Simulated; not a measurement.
## Two states of VF2

```xyz
6
Lattice="4.9767 0.0000 0.0000 0.0000 4.9767 0.0000 0.0000 0.0000 3.2715" Properties=species:S:1:pos:R:3 pbc="T T T"
V     0.0000    0.0000    0.0000
V     2.4884    2.4884    1.6357
F     1.5129    1.5129    0.0000
F     3.4638    3.4638    0.0000
F     4.0013    0.9754    1.6357
F     0.9754    4.0013    1.6357
```

Single point with PBE, with U_eff = 5.31 eV on V d (all-electron-ortho-atomic projectors). Cutoff 420 eV, PAW datasets, 5×5×7 Γ-centred k mesh, fermi-dirac filling (width 0.1 eV).

State A: V1 up, V2 up (collinear spin). State B: V1 down, V2 up (collinear spin).

Question: Compare the two self-consistent states.

Answer: They are level within 1 meV an atom.

```
state  free energy (meV/atom)  largest moment in a small sphere (μB)  net moment (μB/cell)  gap on mesh (eV)  pressure (GPa)  largest force (eV/Å)
    A                     0.5                                   2.33                  6.00              3.03             0.4                  0.03
    B                     0.0                                   2.33                  0.00              3.97             0.3                  0.03
```

Origin: a known structure type with other elements, at an estimated volume, so it need not be a known compound. Caveats: an odd or shifted mesh can miss the band edges, so this level's true gap may be smaller.

Timing: of two timed runs behind this (inputs of 6 atoms), the shorter took 50 s of wall time and the longer 1.9 min, on one thread (processor not recorded). The program was a development build.
